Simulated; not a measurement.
## Screening candidate structures of HfCl6

Computed with DFT PBE, scalar-relativistic, plane waves, PAW. The screen uses 420 eV, coarse Γ-centred meshes (up to 0.6 Å⁻¹ on the start cell), Gaussian smearing of 0.2 eV, tolerances of 0.08 eV/Å and 0.8 GPa and 16 steps at most, with the symmetry of each start kept. No spin polarisation. Energies are free energies per atom, good to about 0.1 eV/atom between metallic cells, end volumes are rough, and groups of ends are read at 0.1 Å.

The candidates are structure types from databases with the species swapped, cells proposed by chemical analogy and random cells on Wyckoff sites, with guessed sizes.

| # | made from | sites | V start (Å³/atom) |
| --- | --- | --- | --- |
| 1 | LiC6 cell (P6/mmm) | Hf 1a; Cl 6k | 22.2 |
| 2 | WCl6 cell (R-3) | Hf 3a; Cl 18f | 27.6 |
| 3 | random sites (P3m1) | Hf 1a; Cl 3d, 1b, 1a, 1b | 30.3 |
| 4 | random sites (Pmmm) | Hf 1f; Cl 2o, 2q, 1e, 1g | 32.8 |
| 5 | random sites (Fm-3m) | Hf 4a; Cl 24e | 28.7 |
| 6 | proposed by analogy (P-31m) | Hf 1a; Cl 6k | 26.2 |
| 7 | random sites (Im-3m) | Hf 2a; Cl 12e | 30.6 |
| 8 | ReF6 cell (I4/mmm) | Hf 2a; Cl 4e, 8i | 36.6 |
| 9 | random sites (Cmmm) | Hf 2a; Cl 4f, 8m | 31.0 |
| 10 | random sites (Pmmm) | Hf 1c; Cl 4z, 2n | 33.2 |
| 11 | random sites (P4/mmm) | Hf 1a; Cl 4i, 2g | 30.1 |
| 12 | random sites (Fm-3m) | Hf 4b; Cl 24e | 28.9 |
| 13 | random sites (R3m) | Hf 3a; Cl 18c | 27.3 |
| 14 | proposed by analogy (R-3) | Hf 3a; Cl 18f | 26.2 |
| 15 | MoCl6 cell (P-31m) | Hf 1b; Cl 6k | 26.9 |
| 16 | DyB6 cell (Pm-3m) | Hf 1a; Cl 6f | 25.9 |
| 17 | random sites (Pm-3m) | Hf 1b; Cl 6f | 26.7 |
| 18 | Ti6O cell (P-31m) | Hf 1a; Cl 6k | 31.3 |
| 19 | random sites (P4/mmm) | Hf 1a; Cl 4j, 2h | 31.1 |
| 20 | random sites (Pm-3m) | Hf 1a; Cl 3c, 3d | 32.4 |
| 21 | proposed by analogy (Im-3m) | Hf 2a; Cl 12e | 26.1 |
| 22 | random sites (P6/mmm) | Hf 1b; Cl 3f, 3g | 29.9 |
| 23 | random sites (R-3m) | Hf 3a; Cl 18g | 29.9 |
| 24 | random sites (Immm) | Hf 2d; Cl 8l, 4i | 28.3 |
| 25 | CeB6 cell (Pm-3m) | Hf 1b; Cl 6e | 25.3 |
| 26 | proposed by analogy (P2/c) | Hf 2e; Cl 2f, 2f, 4g, 4g | 26.2 |
| 27 | random sites (P-6m2) | Hf 1e; Cl 2i, 3k, 1a | 29.1 |

Question: Which candidates end lowest after the short relaxation, and how do the others rank?

Answer: The lowest end has space group P2/c (No. 13) and 40.0 Å³/atom; only candidate 26 reaches it. The lowest start before relaxing, candidate 26, is that one. 1 other end lies within 0.1 eV/atom of it, so the top isn't resolved yet.

| # | E start (eV/atom) | E end (eV/atom) | end group | V end (Å³/atom) | finished | same end as |
| --- | --- | --- | --- | --- | --- | --- |
| 26 | 0.18 | 0.00 | P2/c | 40.0 | yes | - |
| 3 | 2.31 | 0.03 | P3m1 | 44.4 | yes | - |
| 2 | 0.38 | 0.22 | R-3 | 34.6 | yes | - |
| 15 | 0.38 | 0.22 | P-31m | 32.6 | yes | - |
| 18 | 0.38 | 0.22 | P-31m | 32.6 | yes | 15 |
| 6 | 0.27 | 0.22 | P-31m | 32.3 | yes | 15 |
| 14 | 0.38 | 0.23 | R-3 | 35.9 | yes | 2 |
| 12 | 9.01 | 0.23 | Fm-3m | 34.2 | yes | - |
| 5 | 1.50 | 0.23 | Fm-3m | 33.5 | yes | 12 |
| 8 | 0.37 | 0.25 | Im-3m | 44.5 | yes | - |
| 7 | 3.02 | 0.25 | Im-3m | 43.4 | yes | 8 |
| 17 | 4.63 | 0.26 | Pm-3m | 81.9 | yes | - |
| 21 | 0.44 | 0.26 | Im-3m | 38.6 | yes | 8 |
| 24 | 5.21 | 0.35 | Immm | 39.3 | stopped early | - |
| 9 | 2.05 | 0.46 | P4/mmm | 25.3 | stopped early | - |
| 19 | 7.79 | 0.52 | P4/mmm | 46.5 | stopped early | - |
| 4 | 1.79 | 0.55 | Pmmm | 40.1 | yes | - |
| 11 | 1.48 | 0.58 | P4/mmm | 29.6 | yes | - |
| 13 | 5.18 | 0.80 | R-3m | 38.6 | yes | - |
| 27 | 2.75 | 0.85 | P-6m2 | 35.8 | stopped early | - |
| 10 | 11.58 | 0.98 | Pmmm | 37.0 | stopped early | - |
| 1 | 4.54 | 1.12 | P6/mmm | 26.7 | stopped early | - |
| 23 | 5.10 | 1.26 | R-3m | 23.8 | stopped early | - |
| 20 | 1.54 | 1.30 | Pm-3m | 23.8 | yes | - |
| 22 | 1.67 | 1.36 | P6/mmm | 27.1 | yes | - |
| 25 | 3.51 | 2.17 | Pm-3m | 48.3 | yes | - |
| 16 | 3.28 | 2.18 | Pm-3m | 45.7 | yes | 25 |

Energies count from the lowest end; groups are read at 0.1 Å. Cells stopped early, at the step cap or the time limit, are upper bounds. Ends are matched loosely, so a merged end can be a slightly distorted copy, and ends listed apart can be strained forms of one structure.

Weakly bound directions are ill-defined at this level, which has no dispersion term (P2/c, P3m1, R-3, P-31m), and this can change margins and order among such cells. These runs have no spin–orbit coupling, which can matter for Hf. A magnetic state wasn't ruled out in cells without spin, among them R-3, P-31m. The runs shown took about 8.8 CPU minutes on AMD EPYC 9R45 96-Core Processor (Zen 5), a shared host. Some candidate types were left out of the draw beforehand, so a known form may be missing.
